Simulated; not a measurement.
The elements of this relaxed trial crystal are hidden behind letters.

```
lattice vectors (Å)
   3.2934    0.0000    0.0000
  -1.6467    2.8522    0.0000
   0.0000    0.0000   16.6337
fractional positions
X 0.0000 0.0000 0.4962
Z 0.0000 0.0000 0.9993
Z 0.3333 0.6667 0.8421
Z 0.6667 0.3333 0.6855
Z 0.3333 0.6667 0.3138
Z 0.6667 0.3333 0.1565
Q 0.0000 0.0000 0.8808
Q 0.3333 0.6667 0.7235
Q 0.6667 0.3333 0.5669
Q 0.0000 0.0000 0.3525
Q 0.3333 0.6667 0.1950
Q 0.6667 0.3333 0.0379
```

Level of theory: DFT PBE, scalar-relativistic, plane waves, PAW. Plane waves to 420 eV, a 12×12×4 mesh through Γ for the 12-atom cell and 0.10 eV Gaussian smearing; no spin polarisation.

```
Space group                                 : P3m1 (No. 156)
Conventional cell                           : a = 3.293 Å, c = 16.634 Å
Volume per atom                             : 13.02 Å³
Density                                     : 2.84 g/cm³
Energy over the elements                    : −0.31 eV/atom
Gap on the 12×12×4 mesh of the 12-atom cell : 0 eV (a metal)
```

Energies are uncorrected and count from the elements' standard states at the same level.

Q: X is a p-block element of period 3, Z is a p-block element of period 2 and Q is a p-block element of period 3. Which elements are they?

A: X = Al, Z = B, Q = P, so the formula is AlB5P6. Density times volume gives a mean mass of 2.84 × 13.02/1.6605 = 22.3 u per atom, and this set has 22.2 u. Al is surrounded by 3 P at 2.24 Å and 1 P at 2.39 Å; around B on its first site lie 4 P at 1.97–2.01 Å; P on its first site has 4 B at 1.97–2.01 Å; 9 more sites not described. Other sets within the hints have nearly the same mass, so mass alone doesn't settle it; this one was computed.

Symmetry constrained the relaxation, so the result can be a saddle point. Another cell of AlB5P6 relaxed alike, in P-4m2, lies 26 meV/atom lower, so this cell isn't the stable form at this level.

Wall times with 12 atoms in the input, where recorded: PBE single point, 3.7 s; PBE cell relaxation (3 runs), 32 s to 3.5 min each. They ran on one thread of Arm Neoverse V2. Launch command: `dft run input.yaml --threads 1 --pin off --max-ram 2560MiB --backend cpu --events-out ev --progress --plain --runs-dir out`. This isn't a like-for-like benchmark. The hosts were shared, so the times are rough. The program was a development build.
